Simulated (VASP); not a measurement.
# CdSe: molecular dynamics at constant pressure, by LANGEVIN_GAMMA_L and PMASS

CdSe, P6_3mc (no. 186), 160 atoms in the cell. PBE, molecular dynamics; PAW potentials Cd, Se (PBE set).

| LANGEVIN_GAMMA_L | PMASS | Mean volume (Å³/atom) | Mean temperature of atoms and cell together (K) | Standard error of the mean temperature (K) | Relative fluctuation of the kinetic energy | Canonical value of that fluctuation |
|---|---|---|---|---|---|---|
| 5 | 5 | 30.175 | 498 | 1.9 | 0.063 | 0.065 |
| 5 | 100 | 30.168 | 498 | 1.9 | 0.064 | 0.065 |
| 5 | 1000 | 30.169 | 499 | 1.8 | 0.063 | 0.065 |
| 5 | 10000 | 30.163 | 499 | 1.8 | 0.063 | 0.065 |
| 1 | 500 | 30.169 | 499 | 1.4 | 0.063 | 0.065 |
| 50 | 500 | 30.167 | 498 | 1.8 | 0.063 | 0.065 |

Limits: the forces come from a machine-learned force field (ML_FF) trained on 24 atoms, 2x1x2 mesh in a run that isn't shown, not from a calculation at each step.

## Input of the first row

INCAR:
```
ML_LMLFF = T
ML_MODE = run
IBRION = 0
ISYM = 0
ML_OUTBLOCK = 10
TEBEG = 500
TEEND = 500
MDALGO = 3
ISIF = 3
LANGEVIN_GAMMA = 5 5
LANGEVIN_GAMMA_L = 5
PMASS = 5
NSW = 20000
POTIM = 3.0
RANDOM_SEED = 381966 0 0
```

KPOINTS:
```
k-points
0
Gamma
  1 1 1
```

POSCAR:
```
CdSe
1.0
   17.2000000000      0.0000000000      0.0000000000
  -10.7500000000     18.6195461815      0.0000000000
    0.0000000000      0.0000000000     14.0400000000
Cd Se
80 80
Direct
    0.1666666667      0.0666666667      0.2500000000
    0.1666666667      0.0666666667      0.7500000000
    0.1666666667      0.2666666667      0.2500000000
    0.1666666667      0.2666666667      0.7500000000
    0.1666666667      0.4666666667      0.2500000000
    0.1666666667      0.4666666667      0.7500000000
    0.1666666667      0.6666666667      0.2500000000
    0.1666666667      0.6666666667      0.7500000000
    0.1666666667      0.8666666667      0.2500000000
    0.1666666667      0.8666666667      0.7500000000
    0.4166666667      0.0666666667      0.2500000000
    0.4166666667      0.0666666667      0.7500000000
    0.4166666667      0.2666666667      0.2500000000
    0.4166666667      0.2666666667      0.7500000000
    0.4166666667      0.4666666667      0.2500000000
    0.4166666667      0.4666666667      0.7500000000
    0.4166666667      0.6666666667      0.2500000000
    0.4166666667      0.6666666667      0.7500000000
    0.4166666667      0.8666666667      0.2500000000
    0.4166666667      0.8666666667      0.7500000000
    0.6666666667      0.0666666667      0.2500000000
    0.6666666667      0.0666666667      0.7500000000
    0.6666666667      0.2666666667      0.2500000000
    0.6666666667      0.2666666667      0.7500000000
    0.6666666667      0.4666666667      0.2500000000
    0.6666666667      0.4666666667      0.7500000000
    0.6666666667      0.6666666667      0.2500000000
    0.6666666667      0.6666666667      0.7500000000
    0.6666666667      0.8666666667      0.2500000000
    0.6666666667      0.8666666667      0.7500000000
    0.9166666667      0.0666666667      0.2500000000
    0.9166666667      0.0666666667      0.7500000000
    0.9166666667      0.2666666667      0.2500000000
    0.9166666667      0.2666666667      0.7500000000
    0.9166666667      0.4666666667      0.2500000000
    0.9166666667      0.4666666667      0.7500000000
    0.9166666667      0.6666666667      0.2500000000
    0.9166666667      0.6666666667      0.7500000000
    0.9166666667      0.8666666667      0.2500000000
    0.9166666667      0.8666666667      0.7500000000
    0.0833333333      0.1333333333      0.0000000000
    0.0833333333      0.1333333333      0.5000000000
    0.0833333333      0.3333333333      0.0000000000
    0.0833333333      0.3333333333      0.5000000000
    0.0833333333      0.5333333333      0.0000000000
    0.0833333333      0.5333333333      0.5000000000
    0.0833333333      0.7333333333      0.0000000000
    0.0833333333      0.7333333333      0.5000000000
    0.0833333333      0.9333333333      0.0000000000
    0.0833333333      0.9333333333      0.5000000000
    0.3333333333      0.1333333333      0.0000000000
    0.3333333333      0.1333333333      0.5000000000
    0.3333333333      0.3333333333      0.0000000000
    0.3333333333      0.3333333333      0.5000000000
    0.3333333333      0.5333333333      0.0000000000
    0.3333333333      0.5333333333      0.5000000000
    0.3333333333      0.7333333333      0.0000000000
    0.3333333333      0.7333333333      0.5000000000
    0.3333333333      0.9333333333      0.0000000000
    0.3333333333      0.9333333333      0.5000000000
    0.5833333333      0.1333333333      0.0000000000
    0.5833333333      0.1333333333      0.5000000000
    0.5833333333      0.3333333333      0.0000000000
    0.5833333333      0.3333333333      0.5000000000
    0.5833333333      0.5333333333      0.0000000000
    0.5833333333      0.5333333333      0.5000000000
    0.5833333333      0.7333333333      0.0000000000
    0.5833333333      0.7333333333      0.5000000000
    0.5833333333      0.9333333333      0.0000000000
[... 39 lines left out ...]
    0.6666666667      0.8666666667      0.4425000000
    0.6666666667      0.8666666667      0.9425000000
    0.9166666667      0.0666666667      0.4425000000
    0.9166666667      0.0666666667      0.9425000000
    0.9166666667      0.2666666667      0.4425000000
    0.9166666667      0.2666666667      0.9425000000
    0.9166666667      0.4666666667      0.4425000000
    0.9166666667      0.4666666667      0.9425000000
    0.9166666667      0.6666666667      0.4425000000
    0.9166666667      0.6666666667      0.9425000000
    0.9166666667      0.8666666667      0.4425000000
    0.9166666667      0.8666666667      0.9425000000
    0.0833333333      0.1333333333      0.1925000000
    0.0833333333      0.1333333333      0.6925000000
    0.0833333333      0.3333333333      0.1925000000
    0.0833333333      0.3333333333      0.6925000000
    0.0833333333      0.5333333333      0.1925000000
    0.0833333333      0.5333333333      0.6925000000
    0.0833333333      0.7333333333      0.1925000000
    0.0833333333      0.7333333333      0.6925000000
    0.0833333333      0.9333333333      0.1925000000
    0.0833333333      0.9333333333      0.6925000000
    0.3333333333      0.1333333333      0.1925000000
    0.3333333333      0.1333333333      0.6925000000
    0.3333333333      0.3333333333      0.1925000000
    0.3333333333      0.3333333333      0.6925000000
    0.3333333333      0.5333333333      0.1925000000
    0.3333333333      0.5333333333      0.6925000000
    0.3333333333      0.7333333333      0.1925000000
    0.3333333333      0.7333333333      0.6925000000
    0.3333333333      0.9333333333      0.1925000000
    0.3333333333      0.9333333333      0.6925000000
    0.5833333333      0.1333333333      0.1925000000
    0.5833333333      0.1333333333      0.6925000000
    0.5833333333      0.3333333333      0.1925000000
    0.5833333333      0.3333333333      0.6925000000
    0.5833333333      0.5333333333      0.1925000000
    0.5833333333      0.5333333333      0.6925000000
    0.5833333333      0.7333333333      0.1925000000
    0.5833333333      0.7333333333      0.6925000000
    0.5833333333      0.9333333333      0.1925000000
    0.5833333333      0.9333333333      0.6925000000
    0.8333333333      0.1333333333      0.1925000000
    0.8333333333      0.1333333333      0.6925000000
    0.8333333333      0.3333333333      0.1925000000
    0.8333333333      0.3333333333      0.6925000000
    0.8333333333      0.5333333333      0.1925000000
    0.8333333333      0.5333333333      0.6925000000
    0.8333333333      0.7333333333      0.1925000000
    0.8333333333      0.7333333333      0.6925000000
    0.8333333333      0.9333333333      0.1925000000
    0.8333333333      0.9333333333      0.6925000000
```

Commands:
```
cat potpaw_PBE.64/Cd/POTCAR potpaw_PBE.64/Se/POTCAR > POTCAR
cp ../ML_FF ML_FF
mpirun -np 8 vasp_std > vasp.out
```

Changes of the last row against the first:
```
- LANGEVIN_GAMMA_L = 5
- PMASS = 5
+ LANGEVIN_GAMMA_L = 50
+ PMASS = 500
```

VASP 6.6.1 took 190 s on 8 cores (Intel Xeon Platinum 8488C (Sapphire Rapids)), a shared host.
